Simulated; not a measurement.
A crystal relaxed with r2SCAN has space group R3m:H (No. 160) and a = 3.284 Å, c = 31.357 Å.

```json
{"atom": "Xx", "site": "3a", "x": "0.6667", "y": "0.3333", "z": "0.3270"}
{"atom": "Xx", "site": "3a", "x": "0.0000", "y": "0.0000", "z": "0.2622"}
{"atom": "Sb", "site": "3a", "x": "0.3333", "y": "0.6667", "z": "0.1753"}
{"atom": "Sb", "site": "3a", "x": "0.6667", "y": "0.3333", "z": "0.0750"}
{"atom": "B", "site": "3a", "x": "0.0000", "y": "0.0000", "z": "0.3091"}
{"atom": "B", "site": "3a", "x": "0.3333", "y": "0.6667", "z": "0.2476"}
{"atom": "B", "site": "3a", "x": "0.6667", "y": "0.3333", "z": "0.1454"}
{"atom": "B", "site": "3a", "x": "0.0000", "y": "0.0000", "z": "0.0418"}
```

The r2SCAN gap is indirect, 0.03 eV (F–Γ (0.70 of the way from F) to F), below the direct gap of 0.22 eV at F–Γ (0.70 of the way from F). (With 0.02 eV of smearing so small a gap leaves both edges partly filled, and it could close between the points sampled.) The HSE06 gap is indirect, 0.02 eV (k = (1/3, 1/3, -1/2) to F), below the direct gap of 0.05 eV at F–Γ (0.70 of the way from F). (With 0.02 eV of smearing so small a gap leaves both edges partly filled, and it could close between the points sampled.) A second conduction valley, at F–Γ (0.70 of the way from F), lies only 4 meV higher, so their order isn't settled. Meshes: r2SCAN 10×10×10, HSE06 6×6×6.

Question: Which element is Xx?
A. P
B. N
C. Bi
D. As

Answer: B. Xx is N: B₂SbN, ordered on the zincblende lattice (R3m) with 8 atoms a cell. Around N lie 4 B at 1.51–1.98 Å; around N lie 4 B at 1.47–1.95 Å; around Sb lie 4 B at 2.11–2.27 Å and 6 Sb at 3.28 Å; around Sb lie 4 B at 2.16–2.21 Å and 6 Sb at 3.28 Å; around B lie 4 N at 1.47–1.98 Å; around B lie 3 N at 1.95 Å and 1 Sb at 2.27 Å; around B lie 4 Sb at 2.11–2.21 Å; around B lie 1 N at 1.51 Å and 3 Sb at 2.16 Å.

Spin-unpolarised throughout. Whether this structure exists isn't addressed.

No spin-orbit coupling is included; it can move band edges with weight on the heavy atoms by tenths of an eV.

Where an edge lies off the special points, it is a point of the mesh or the k point where a search put PBE's edge or least direct gap, reused for the other functionals, whose own edges may lie a little apart.

Coordinates of k points refer to the reciprocal vectors of the primitive cell of the runs.

Wall time of the runs with 8 atoms in the input: PBE band structure, 7.2 s; r2SCAN single point, 12 s; r2SCAN relaxation, 27 s; PBE relaxation, 36 s; HSE06 single point, 2.9 min. They ran on 4 threads of Intel Xeon Platinum 8581C (Emerald Rapids). Launch command: `dft run input.yaml --threads 4 --pin off --max-ram 6451MiB --backend cpu --events-out ev --progress --plain --runs-dir out`. Each time covers all that its run computed. The hosts were shared, and the program was a development build.
